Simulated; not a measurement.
**YPdF: convergence with k mesh**

Crystal: YPdF.

```xyz
3
Lattice="3.8517 0.0000 0.0000 -1.9258 3.3356 0.0000 0.0000 0.0000 4.3643" Properties=species:S:1:pos:R:3 pbc="T T T"
Y     0.0411    0.0084    0.0073
Pd    1.8787    1.1264    2.2095
F    -0.0203    2.1871    2.1949
```

The cell was built by a generator and needn't be a form met in nature.

The cell isn't the ideal one: atoms moved at random, drawn with an rms of 0.05 Å.

* Program: an electronic-structure code
* Task: convergence study
* Functional: LDA
* Potentials or basis: built-in PAW
* Cutoff: 420 eV (not typed: the program's choice for these potentials)
* k mesh: 3 × 3 × 2
* Occupations: gaussian, width 0.05 eV
* Spin: no spin polarisation

These are the settings of the first run; the series varies k mesh, with any setting tied to it.

Hardware: 2 threads of Arm Neoverse V2, with other jobs on the host.

| k mesh | energy less the tightest run, at zero smearing (meV/atom) | pressure (GPa) | largest force (eV/Å) | SCF cycles | CPU time (s) | peak memory (GiB) |
| --- | --- | --- | --- | --- | --- | --- |
| 3 × 3 × 2 | -34.66 | -4.68 | 0.278 | 8 | 1.4 | 0.29 |
| 3 × 3 × 3 | 28.49 | -3.93 | 0.277 | 8 | 1.8 | 0.3 |
| 4 × 4 × 3 | 39.66 | -5.00 | 0.312 | 7 | 2.7 | 0.32 |
| 5 × 5 × 4 | -0.46 | -4.48 | 0.256 | 8 | 5.1 | 0.36 |
| 6 × 6 × 5 | 0.23 | -4.78 | 0.316 | 7 | 8.8 | 0.4 |
| 7 × 7 × 6 | 2.07 | -4.59 | 0.280 | 7 | 18 | 0.45 |
| 9 × 9 × 7 | -1.11 | -4.54 | 0.292 | 7 | 26 | 0.57 |
| 11 × 11 × 8 | -0.02 | -4.63 | 0.284 | 7 | 44 | 0.76 |
| 13 × 13 × 10 | 0.00 | -4.64 | 0.284 | 7 | 77 | 1.1 |

Against the tightest run, the energy stays within 1 meV/atom from 11 × 11 × 8 on; the pressure stays within 0.1 GPa from 11 × 11 × 8 on; the largest force stays within 0.005 eV/Å from 11 × 11 × 8 on. Meshes of other sizes hit other points, so gaps and Fermi surfaces needn't settle smoothly. The tightest run that finished is the yardstick and may itself not be fully converged.

Caveat, for the tightest run too: the pressure holds a Pulay correction of +0.3 GPa for the finite cutoff; the PAW data sets come from PBE, with cores solved anew for the run's functional, which leaves a small shift of forces and pressure.
